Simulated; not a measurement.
## TePd: from a first guess to the relaxed wurtzite type

First guess:

```yaml
crystal:
  lattice:
    - [4.43311, 0.00000, 0.00000]
    - [-2.21656, 3.83919, 0.00000]
    - [0.00000, 0.00000, 7.22597]
  atoms:
    - { symbol: Pd, position: [0.33333, 0.66667, 0.00000] }
    - { symbol: Pd, position: [0.66667, 0.33333, 0.50000] }
    - { symbol: Te, position: [0.33333, 0.66667, 0.37600] }
    - { symbol: Te, position: [0.66667, 0.33333, 0.87600] }
```

Theory: DFT, PBE, PAW with the program's default frozen-core files, scalar-relativistic.

Cell and atoms relax within the symmetry of the start on a 9×9×5 k mesh with 0.08 eV Fermi–Dirac smearing.

The start is built from a prototype, known or not as a phase of this compound; the cutoff is 420 eV.

Spin polarisation is left out, and whether a magnetic state lies lower isn't shown here.

Spin–orbit coupling is left out, though it moves levels of the heavy atoms by tenths of an eV or more.

**Question.** What is the pressure of the first guess?

**Answer.** -5.07 GPa.

**Question.** What does it relax to?

**Answer.** a = 4.357 Å, b = 4.357 Å, c = 6.765 Å, α = 90.00°, β = 90.00°, γ = 120.00° (conventional cell), 27.81 Å³ per atom:
```xyz
4
Lattice="4.3574 0.0000 0.0000 -2.1787 3.7736 0.0000 0.0000 0.0000 6.7647" Properties=species:S:1:pos:R:3 pbc="T T T"
Pd    0.0000    2.5158   -0.0347
Pd    2.1787    1.2579    3.3476
Te    0.0000    2.5158    2.5782
Te    2.1787    1.2579    5.9605
```

**Question.** How much energy does the relaxation release?

**Answer.** 52 meV/atom.

The run behind this (4 atoms in its input) took 86 s of wall time on one thread (processor not recorded). Launch command: `dft run input.yaml --threads 1 --pin off --max-ram 3072MiB --backend cpu --events-out ev --progress --plain --runs-dir out`. The program was a development build.
